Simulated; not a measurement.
**Mn, dhcp: geometry optimisation**

Computed with an electronic-structure code, DFT, LDA (PW92), plane waves (420 eV) with PAW, scalar-relativistic. (PAW data from PBE, frozen cores regenerated.)

k-point mesh 14×14×4, Fermi-Dirac smearing 0.05 eV, starting moments 3.00 ×2, -3.00 ×2 μB. Cell and atoms relax.

Starting structure:

```yaml
crystal:
  lattice:
    - [2.5517868831, 0.0, 0.0]
    - [-1.2758934415, 2.2099122658, 0.0]
    - [0.0, 0.0, 8.3341359602]
  atoms:
    - { symbol: Mn, position: [0.0, 0.0, 0.0], spin: 3.0 }
    - { symbol: Mn, position: [0.0, 0.0, 0.5], spin: 3.0 }
    - { symbol: Mn, position: [0.3333333333, 0.6666666667, 0.25], spin: -3.0 }
    - { symbol: Mn, position: [0.6666666667, 0.3333333333, 0.75], spin: -3.0 }
hamiltonian:
  xc: lda
  pseudopotentials:
    kind: paw
    paw:
      Mn: "pseudopotentials/Mn.paw"
basis:
  ecutwfc: 420
  fft_grid_basis: typed
kpoints:
  mp_grid: { grid: [14, 14, 4], shift: [0, 0, 0] }
magnetization:
  spin_polarized: true
scf:
  occupations: { method: fermi_dirac, width: 0.05 }
relax:
  max_steps: 60
  f_tol: 0.01
  cell: {}
```

Q: What cell does the relaxation end in?

A: P6_3/mmc with a = 2.433 Å, c = 7.838 Å (c/a = 3.222); 10.04 Å³ per atom against 11.75 at the start (-14.5 %).

Q: How much energy does the relaxation gain?

A: 225.6 meV per atom.

Q: Which magnetic state does it end in?

A: non-magnetic.

Cost: the run behind this (4 atoms in its input) took 1.9 min of wall time on 2 threads (processor not recorded). The program was a development build.
